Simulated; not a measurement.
Level of theory: DFT PBE, scalar-relativistic, plane waves, PAW. All cells share a 420 eV cutoff and Γ-centred k meshes spaced about 0.3 Å⁻¹ or finer (0.25 for metals, 2π included). No spin polarisation.

Relaxed structures of SnH2, with energies over the first row. Coordination counts H atoms around Sn (those within 1.25 times the shortest such distance or 1.15 times the sum of covalent radii; a plus sign parts nearer from farther groups; the shortest distance is added where it is long for a bond).

```json
{"#": "1", "form": "I4_1/amd", "sites": "Sn 4a; H 8e", "V (Å³/atom)": "14.2", "coordination": "Sn 10 from 2.8 Å", "ΔE (meV/atom)": "0"}
{"#": "2", "form": "P6/mmm", "sites": "Sn 1a; H 2e", "V (Å³/atom)": "24.1", "coordination": "Sn 2+2 from 3.8 Å", "ΔE (meV/atom)": "54"}
```

A further structure, relaxed alike:

Space group P6/mmm (No. 191). a = 4.820 Å, b = 4.820 Å, c = 8.462 Å, α = 90.00°, β = 90.00°, γ = 120.00°
```
atom  site  symmetry       x       y       z
  Sn    2c      -6m2  0.3333  0.6667  0.0000
   H    4h       3m. 0.3333  0.6667  0.5443
```

Question: Where does it fall in the ranking, and at what energy?

Answer: It is the highest, 70 meV/atom above row 1, with space group P6/mmm (No. 191) and 28.4 Å³/atom. Counting H atoms around Sn, this cell has Sn 2+8 from 3.9 Å and row 1 has Sn 10 from 2.8 Å. This cell and row 1 both hold H–H pairs as short as in free H₂ molecules. Sn has 3 Sn at 2.78 Å; around H lies 1 H at 0.75 Å.

Even the lowest cell shown lies +0.13 eV/atom against the elements' standard structures at this level. For metals, differences of a few meV/atom aren't resolved. Weakly bound directions are ill-defined at this level, which has no dispersion term (P6/mmm at 24.1 Å³/atom, P6/mmm at 28.4 Å³/atom), and this can change margins and order among such cells. With hydrogen, zero-point motion can shift such differences by 10 meV/atom or more. With atoms moved at random, row 2 (by 7 meV/atom) fell into a lower structure and row 1 came back. The further cell had no clear such test and can be a saddle point. Some structure types and database cells were kept out of the candidates from the start, so a known form may be missing.

Wall-clock times, where recorded: PBE cell relaxation (3 runs, 3 to 6 atoms), 6.5 to 45 s each on one thread; PBE phonon run, 6.2 min on 3 threads. They ran on Arm Neoverse V1. Launch command of the longest: `dft run input.yaml --threads 3 --pin off --max-ram 7680MiB --backend cpu --events-out ev --progress --plain --runs-dir out`. This isn't a like-for-like benchmark. The hosts were shared, and the program was a development build.
